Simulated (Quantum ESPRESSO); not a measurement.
The system is TiO.

```
CELL_PARAMETERS angstrom
3.00939 0.00000 0.00000
0.00000 3.00939 0.00000
0.00000 0.00000 3.68042
ATOMIC_POSITIONS crystal
Ti 0.00000 0.00000 0.00000
O 0.00000 0.00000 0.50000
```

The cell was built by a generator and needn't be a form met in nature.

```yaml
Program: Quantum ESPRESSO 7.5
Task: single point
Functional: PBE
Potentials_or_basis: SSSP 1.3 efficiency PBE
Cutoff: 748 eV
Density_cutoff: 5987 eV
k_mesh: 9 × 9 × 7
Occupations: fermi-dirac, width 0.05 eV
Spin: no spin polarisation
```

On this cell: pressure 0.0 GPa; largest force under 0.003 eV/Å; band gap on the k mesh none (metal or under the smearing width).

The same run follows on a disturbed copy (atoms moved at random, drawn with an rms of 0.05 Å):

```
Ti O
1.0
     3.00939    0.00000    0.00000
     0.00000    3.00939    0.00000
     0.00000    0.00000    3.68042
Ti O
1 1
Direct
  0.01078 0.99429 0.99066
  0.00001 0.01803 0.49817
```

Q: What does the disturbed cell give?

A: The energy (extrapolated to zero smearing) moves by -1.8 meV/atom; pressure -0.3 GPa; largest force 0.365 eV/Å; band gap on the k mesh none (metal or under the smearing width).

Forces on the atoms (eV/Å):
```
Ti   0.079 -0.174  0.310
O   -0.079  0.174 -0.310
```

Stress tensor (GPa, compression positive):
```
 0.11 -0.04  0.02
-0.04  0.09 -0.05
 0.02 -0.05 -1.13
```

The energy falls, though the first cell shows no forces: that form is unstable against this distortion, unless noise or another electronic state is at work.

Caveats: semilocal functionals often make such compounds metallic where correlation or magnetic order opens a gap, which also shifts bond lengths.

Time and hardware: of two timed runs behind this (PBE single point; inputs of 2 atoms), the shorter needed 29 s of wall time and the longer 1.7 min, on one thread of Arm Neoverse V1. Launch command of the longer: `OMP_NUM_THREADS=1 pw.x -in pw.in > pw.out`. The hosts were shared, so the times are rough.
